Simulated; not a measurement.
Method: DFT PBE, scalar-relativistic, plane waves, PAW. Settings: cutoff 420 eV, Γ-centred meshes spaced at most about 0.3 Å⁻¹ (2π included), Gaussian smearing. No spin polarisation.

Temperature and zero-point effects are left out.

Two forms of Te₂Pb₃Se were relaxed alike.

A.

Space group Imm2 (No. 44). a = 4.562 Å, b = 19.332 Å, c = 4.629 Å, α = 90.00°, β = 90.00°, γ = 90.00°
| atom | site | symmetry | x | y | z |
| --- | --- | --- | --- | --- | --- |
| Te | 4d | m.. | 0.5000 | 0.1682 | 0.4868 |
| Pb | 4d | m.. | 0.5000 | 0.3390 | 0.5013 |
| Pb | 2b | mm2 | 0.5000 | 0.0000 | 0.5487 |
| Se | 2a | mm2 | 0.0000 | 0.0000 | 0.9720 |

B.

Space group P-3m1 (No. 164). a = 4.560 Å, b = 4.560 Å, c = 11.172 Å, α = 90.00°, β = 90.00°, γ = 120.00°
```tsv
atom	site	symmetry	x	y	z
Te	2d	3m.	0.3333	0.6667	0.6734
Pb	2d	3m.	0.6667	0.3333	0.8473
Pb	1b	-3m.	0.0000	0.0000	0.5000
Se	1a	-3m.	0.0000	0.0000	0.0000
```

**Question.** Which placement of the atoms is lower in energy, and by how much?

**Answer.** B is lower, by 10 meV/atom. The two share one framework of sites and differ in which element sits where. A has Te and Se ordered on rock salt sites, space group Imm2 (No. 44), 34.0 Å³/atom and a gap of 0.72 eV on its mesh; B has Te and Se ordered on rock salt sites, space group P-3m1 (No. 164), 33.5 Å³/atom and a gap of 0.69 eV. Counting Se or Te atoms around Pb (for each partner element, those within 1.25 times its shortest distance or 1.15 times the sum of covalent radii, where it is the nearest in units of that sum or under 1.3; a plus sign parts groups by distance over the sum of covalent radii; a slash parts the counts of unlike sites), A has Pb 4+2/6 and B has Pb 6. In A, Te is surrounded by 6 Pb at 3.21–3.30 Å; Pb on a site of symmetry m is surrounded by 1 Se at 3.11 Å and 5 Te at 3.21–3.30 Å; Se is surrounded by 4 Pb at 3.01–3.11 Å and 2 Pb at 3.51 Å; 1 more site not described. In B, Te is surrounded by 6 Pb at 3.27 Å; around Pb on a site of symmetry 3m lie 3 Se at 3.14 Å and 3 Te at 3.27 Å; around Se lie 6 Pb at 3.14 Å; 1 more site not described. Origin: A, invented, then shaken at random and relaxed again; B, invented. Shaken at random and relaxed again, B came back. Checks on B: no imaginary mode on a 2×2×1 q mesh.

Spin–orbit coupling, which can matter for Pb and Te, is left out. Kohn–Sham gaps at this level usually fall short of measured ones. The missing spin–orbit coupling can work the other way here. Cells without such a test can be saddle points.
